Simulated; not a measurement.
Na, omega (AlB2-type): geometry optimisation

Computed with DFT, PBE, plane waves (420 eV) with PAW, scalar-relativistic.

k-point mesh 6×6×9, Fermi-Dirac smearing 0.1 eV, no spin polarisation. Cell and atoms relax.

Starting structure:

```
Na
1.0
     5.97301    0.00000    0.00000
    -2.98651    5.17278    0.00000
     0.00000    0.00000    3.66146
Na
3
Direct
  0.00000 0.00000 0.00000
  0.33333 0.66667 0.50000
  0.66667 0.33333 0.50000
```

Task: What cell does the relaxation end in?

Result: P6/mmm with a = 6.023 Å, c = 3.563 Å (c/a = 0.592); 37.32 Å³ per atom against 37.71 at the start (-1.0 %).

Task: How much energy does the relaxation gain?

Result: 1.5 meV per atom.

Time and hardware: the PBE relaxation behind this (3 atoms in its input) needed 23 s (wall time) on one thread of Intel Xeon Platinum 8259CL (Skylake/Cascade Lake). The host was shared with other jobs. The program was a development build.
